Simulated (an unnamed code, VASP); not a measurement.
## Two plane-wave programs on InGa3N4

```
In Ga N
1.0
     4.41359    0.00000    0.00000
     0.00000    4.41359    0.00000
     0.00000    0.00000    4.41359
In Ga N
1 3 4
Direct
  0.50000 0.50000 0.50000
  0.00000 0.50000 0.00000
  0.00000 0.00000 0.50000
  0.50000 0.00000 0.00000
  0.50000 0.00000 0.50000
  0.00000 0.00000 0.00000
  0.50000 0.50000 0.00000
  0.00000 0.50000 0.50000
```

Alike in both runs: task relaxation of cell and atoms; functional PBE; k mesh 8 × 8 × 8; occupations gaussian, width 0.1 eV; no spin polarisation.

|  | VASP | unnamed code |
| --- | --- | --- |
| version | VASP 6.6.1 | unnamed code |
| potentials or method | VASP PAW PBE potentials, release 64 (In_d, Ga_d, N) | scalar-relativistic, plane waves, PAW |
| plane-wave cutoff (eV) | 600 | 420 |
| valence electrons in the cell | 72 | 72 |

```csv
,VASP,unnamed code,unnamed code less VASP
"gap on the k mesh at the Fermi level, each at its own relaxed structure (eV)",none,none,-
relaxed volume (Å³/atom),10.75,10.72,-0.030
relaxed cell length with the largest relative difference (Å),4.414,4.409,-0.0041
```

A gap of «none» marks a metal or a gap that the smearing closes.

Caveats: the relaxation stopped at its first step, so nothing moved.

Time and hardware:

- unnamed code: 30 s of wall time on 1 thread of an Intel Xeon Platinum 8259CL (Skylake/Cascade Lake), started by `dft run input.yaml --threads 1 --pin off --max-ram 2560MiB --backend cpu --events-out ev --progress --plain --runs-dir out`.

Each run was timed once on a host shared with other jobs, which can slow it. The unnamed code's time covers its whole relaxation, of 4 steps. The unnamed code was a development build.
